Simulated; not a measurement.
Free-standing sheet of GaAs (a trial structure of the honeycomb type), cell area 14.024 Å²:

```xyz
2
Lattice="4.0241 0.0000 0.0000 -2.0120 3.4850 0.0000 0.0000 0.0000 28.0000" Properties=species:S:1:pos:R:3 pbc="T T F"
Ga    0.0000    2.3233   14.2934
As    2.0120    1.1617   13.7066
```

All numbers below come from DFT PBE+D3(BJ), scalar-relativistic, plane waves, PAW. Plane waves to 420 eV, a k mesh through Γ of 12×12×1 on the computed 2-atom cell and Gaussian smearing (0.02 eV); no spin polarisation. No periodic images along c.

In an external field along +c, atoms held, its energy changes by -17.055 meV a cell at +0.2 V/Å and by 7.006 meV at −0.2 V/Å.

Task: What dipole and polarisability along c does the sheet have?

Result: ΔE = −pF − αF²/2. The odd part gives p = −[ΔE(+F) − ΔE(−F)]/(2F) = 0.0602 e·Å a cell (0.289 D; the two faces differ). The even part gives α = −[ΔE(+F) + ΔE(−F)]/F² = 0.2512 e·Å²/V.

Task: What thickness does that polarisability stand for?

Result: α/(ε0·A) = 0.2512 × 180.95/14.024 = 3.24 Å. For a slab of thickness t and dielectric constant ε this equals t(1 − 1/ε), so it is the thickness over which the sheet would screen the field wholly.

Task: Predict the energy change at +0.35 V/Å.

Result: −p·0.35 − α·0.35²/2 = -36.44 meV; the calculation gives -36.43 meV, so the response is still linear.

Wall-clock times with 2 atoms in the input: PBE+D3(BJ) single point (3 runs), 18 to 21 s each; PBE+D3(BJ) cell relaxation, 72 s. They ran on one thread of AMD EPYC 7R43 (Zen 3). Launch command: `dft run input.yaml --threads 1 --pin off --max-ram 2560MiB --backend cpu --events-out ev --progress --plain --runs-dir out`. The times give a sense of scale, and aren't a controlled comparison. The hosts were shared, and the program was a development build.
